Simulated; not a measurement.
All numbers below come from DFT PBE, scalar-relativistic, plane waves, PAW. Settings: cutoff 420 eV, Γ-centred meshes spaced at most about 0.3 Å⁻¹, and about 0.25 Å⁻¹ or finer for metals (2π included), Gaussian smearing. No spin polarisation.

All energies are static (0 K, no zero-point motion).

**Question.** Which of these relaxed structures of MgSnO4 is the lowest in energy?
A. Space group P4/mmm (No. 123), tetragonal, a = 3.984 Å, c = 4.253 Å. Mg has 8 O at 2.26 Å and 4 Sn at 2.82 Å; Sn has 8 O at 2.26 Å and 4 Mg at 2.82 Å; around O lie 2 O at 2.11–2.14 Å, 2 Mg at 2.26 Å and 2 Sn at 2.26 Å.
B. Space group P6/mmm (No. 191), hexagonal, a = 3.802 Å, c = 10.300 Å. Mg is surrounded by 6 O at 2.20 Å; Sn is surrounded by 6 O at 2.20 Å; O on its first site has 3 Sn at 2.20 Å and 3 O at 2.20 Å; around O on its second site lie 3 Mg at 2.20 Å and 3 O at 2.20 Å.

**Answer.** A. The other, B, lies 0.45 eV/atom higher. Counting O atoms around Mg and Sn (those within 1.25 times the shortest such distance or 1.15 times the sum of covalent radii, 1.27 where that leaves under three): A has Mg 8, Sn 8; B has Mg 6, Sn 6. Both come from invented guesses. The lowest form computed isn't among them: it has Mg and Sn ordered on rutile sites, space group Cmmm (No. 65), 12.4 Å³/atom and lies 0.40 eV/atom below the best shown.

No dispersion correction is applied, so the spacing and binding between layers, chains or molecules are poorly described (P6/mmm), and this can change margins and order among such cells. Cells relaxed within their symmetry can be saddle points. Some structure types and database cells were kept out of the candidates from the start, so a known form may be missing.
